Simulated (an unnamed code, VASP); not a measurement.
# Cross-check of Cu36O (O/Cu(111)) between VASP and the unnamed code, part 2 of 2

One calculation is typed for both programs; each brings its own data sets. How far apart do they land? Of the first pair: The structure shown is the start of the unnamed-code relaxation below; VASP solves that cell, so the two are compared at the walk's first step.

VASP 6.6.1 and the unnamed code.

So far. Step 4 (Side by side): The forces differ by 12 meV/Å r.m.s., which is 4.8 % of the r.m.s. force of 0.250 eV/Å (both taken over all components). Where the cell holds vacuum, a pressure given here is an average over it and none of the material. Step 5 (unnamed code: relaxation, PBE): This is the run of step 2 again, met here at its other cell.

## Step 6: VASP: single point, PBE, relaxed atoms in a fixed cell, pair 2

Level of this step: PBE, no spin polarisation; plane waves and PAW (Cu, O) (VASP).

The same cell, functional, mesh and smearing now go to VASP, with its own data sets.

INCAR reads:

```
SYSTEM = Cu36O
PREC = Accurate
ENCUT = 520
EDIFF = 1E-06
NELM = 120
ISMEAR = -1
SIGMA = 0.1
LREAL = Auto
ALGO = Normal
GGA = PE
NBANDS = 236
LASPH = .TRUE.
LORBIT = 11
LWAVE = .FALSE.
LCHARG = .FALSE.
ISIF = 2
LDIPOL = .TRUE.
IDIPOL = 3
DIPOL = 0.5 0.5 0.477
LVHAR = .TRUE.
GGA_COMPAT = .FALSE.
NELMDL = -8
KPAR = 4
```

POSCAR reads:

```
Cu36O
1.0
    7.6579664403      0.0000000001      0.0000000000
    3.8289832201      6.6319934787      0.0000000000
    0.0000000000      0.0000000000     25.6623614222
Cu O
36 1
Direct
    1.0000000000      0.0000000000      0.3507081773
    0.1111111111      0.1111111111      0.4319257410
    0.2215582669      0.2215582669      0.5135335018
    0.9947621984      0.9947621984      0.5976220713
    1.0000000000      0.3333333333      0.3507081773
    0.1111111111      0.4444444444      0.4319257410
    0.2212861883      0.5560235725      0.5124658051
    0.9947621984      0.3438089365      0.5976220713
    1.0000000000      0.6666666667      0.3507081773
    0.1111111111      0.7777777778      0.4319257410
    0.2215582669      0.8902167996      0.5135335018
    0.9992284178      0.6670524578      0.5927268596
    0.3333333333      0.0000000000      0.3507081773
    0.4444444444      0.1111111111      0.4319257410
    0.5560235725      0.2212861883      0.5124658051
    0.3438089365      0.9947621984      0.5976220713
    0.3333333333      0.3333333333      0.3507081773
    0.4444444444      0.4444444444      0.4319257410
    0.5560235725      0.5560235725      0.5124658051
    0.3355726360      0.3355726360      0.5928684192
    0.3333333333      0.6666666667      0.3507081773
    0.4444444444      0.7777777778      0.4319257410
    0.5522957412      0.8905187961      0.5132979444
    0.3355726360      0.6621880613      0.5928684192
    0.6666666667      1.0000000000      0.3507081773
    0.7777777778      0.1111111111      0.4319257410
    0.8902167996      0.2215582669      0.5135335018
    0.6670524578      0.9992284178      0.5927268596
    0.6666666667      0.3333333333      0.3507081773
    0.7777777778      0.4444444444      0.4319257410
    0.8905187961      0.5522957412      0.5132979444
    0.6621880613      0.3355726360      0.5928684192
    0.6666666667      0.6666666667      0.3507081773
    0.7777777778      0.7777777778      0.4319257410
    0.8905187961      0.8905187961      0.5132979444
    0.6670524578      0.6670524578      0.5927268596
    0.1111111111      0.1111111111      0.6403312336
```

KPOINTS reads:

```
Automatic mesh
0
Gamma
4 4 1
0 0 0
```

Potentials, in the order of the species: Cu and O (PBE family, release 64).

Launch:

```bash
$ mpirun -np 4 vasp_std
```

What it wrote:

```text
[... set-up lines as in an earlier step ...]
 entering main loop
       N       E                     dE             d eps       ncg     rms          rms(c)
DAV:   1     0.387944283995E+04    0.38794E+04   -0.16956E+05  1888   0.206E+03
DAV:   2     0.428420888250E+03   -0.34510E+04   -0.33449E+04  1888   0.465E+02
DAV:   3    -0.102893850056E+03   -0.53131E+03   -0.49684E+03  1948   0.229E+02
DAV:   4    -0.160767888007E+03   -0.57874E+02   -0.52928E+02  2784   0.805E+01
[...]
DAV:  36    -0.132686510673E+03   -0.27006E-05   -0.11184E-07  1120   0.324E-03    0.397E-04
DAV:  37    -0.132686513293E+03   -0.26196E-05   -0.17547E-07  1160   0.190E-03    0.399E-04
DAV:  38    -0.132686514187E+03   -0.89424E-06   -0.55367E-08  1132   0.194E-03
   1 F= -.13268651E+03 E0= -.13246247E+03  d E =-.448094E+00
```

Hardware: 4 MPI ranks of Intel Xeon Platinum 8488C (Sapphire Rapids), shared host.

From OUTCAR (step 6):

```text
  Total       -0.3384697     -0.3384697      1.0432287     -0.0000000     -0.0000000      0.0000000
  in kB       -0.4160793     -0.4160793      1.2824367     -0.0000000     -0.0000000      0.0000000
  external PRESSURE =       0.1500927 kB  Pullay stress =       0.0000000 kB

 POSITION                                       TOTAL-FORCE (eV/Angst)
 -----------------------------------------------------------------------------------
      0.00000      0.00000      9.00000         0.014424      0.008328     -0.016740
      1.27633      0.73689     11.08423        -0.000000     -0.000000      0.017462
      2.54503      1.46937     13.17848         0.003440      0.001986      0.002830
     11.42678      6.59726     15.33639        -0.039763     -0.022957     -0.016886
      1.27633      2.21066      9.00000         0.000000     -0.016655     -0.016740
      2.55266      2.94755     11.08423         0.011024      0.008407     -0.017320
      3.82361      3.68754     13.15108        -0.000480      0.000277     -0.001070
      8.93429      2.28014     15.33639        -0.000000      0.045914     -0.016886
      2.55266      4.42133      9.00000        -0.004941      0.002853     -0.016567
      3.82898      5.15822     11.08423        -0.001769     -0.013750     -0.017320
      5.10531      5.90391     13.17848         0.000000     -0.003972      0.002830
     10.20619      4.42389     15.21077         0.000029     -0.000017      0.021745
      2.55266      0.00000      9.00000        -0.014424      0.008328     -0.016740
      3.82898      0.73689     11.08423         0.012792      0.005343     -0.017320
[...]
-----------------------------------------------------------------------------------
    total drift:                                0.000026      0.000015      0.020068

  FREE ENERGIE OF THE ION-ELECTRON SYSTEM (eV)
  ---------------------------------------------------
  free  energy   TOTEN  =      -132.6865141868 eV

  energy  without entropy=     -132.2384205656  energy(sigma->0) =     -132.46246738

[... 2 parts as in an earlier step ...]

[... 1 further part left out ...]
[key lines of the parts left out:]
E-fermi :  -0.8066
```

## Step 7: Differences

What differs besides the data sets and the points named for the pairs above, as far as they apply: the data sets hold 690 valence electrons in the unnamed code (on its PAW soft_1 files) and 402 in VASP. Total energies have different zeros and are not compared.

Compared:

| quantity | unnamed code | VASP | difference |
| --- | --- | --- | --- |
| work function, lower of the two faces (eV) | 4.81 | 4.79 | +0.02 |
| work function, higher of the two faces (eV) | 5.23 | 5.22 | +0.01 |

Forces on 7 of the 37 atoms, those with the largest forces and the largest differences (eV/Å; atoms numbered as in POSCAR):

| atom | unnamed code x, y, z | VASP x, y, z |
| --- | --- | --- |
| Cu4 | 0.000, 0.000, 0.001 | -0.040, -0.023, -0.017 |
| Cu8 | 0.000, 0.000, 0.001 | 0.000, 0.046, -0.017 |
| Cu16 | 0.000, 0.000, 0.001 | 0.040, -0.023, -0.017 |
| Cu18 | 0.000, 0.000, -0.050 | 0.000, 0.000, -0.050 |
| Cu24 | 0.000, -0.001, 0.000 | 0.000, 0.006, 0.025 |
| Cu34 | 0.000, 0.000, 0.113 | 0.000, 0.000, 0.112 |
| O37 | 0.000, 0.000, 0.002 | 0.000, 0.000, 0.117 |

The forces differ by 16 meV/Å r.m.s., which is 76.9 % of the r.m.s. force of 0.021 eV/Å (both taken over all components). Where the cell holds vacuum, a pressure given here is an average over it and none of the material.

## Step 8: Results

```
r.m.s. force difference (single point, PBE, start cell, pair 1)                    : 4.8 % of the r.m.s. force
r.m.s. force difference (single point, PBE, relaxed atoms in a fixed cell, pair 2) : 16 meV/Å
```

**Reading.** The r.m.s. force difference is 4.8 % of the r.m.s. force (single point, PBE, start cell, pair 1), beyond the 3 % picked in this series as the mark of a large difference. The data sets hold unlike numbers of valence electrons (690 in the unnamed code and 402 in VASP), so part of the differences may come from the potentials. What causes the difference of the single point, PBE, start cell, pair 1 pair stays open here. What causes the difference of the single point, PBE, relaxed atoms in a fixed cell, pair 2 pair stays open here. Such differences can come from data sets, numerical settings and the points named under the comparisons, not from the functional's error against experiment.

[Lines on the potential files, build, host, timing and source positions are cut from VASP's logs without a mark.]

[Logs are printed without paths, hosts, clocks, repeated set-up lines and the standing remarks that a program may print on its own settings, such as how far it seeks lower states.]

[Hosts, paths, dates, database ids (printed as entryN), source tags and the programs' standing remarks are cut or masked in the printed files.]

[VASP runs that did not converge can be left out without a line of their own.]
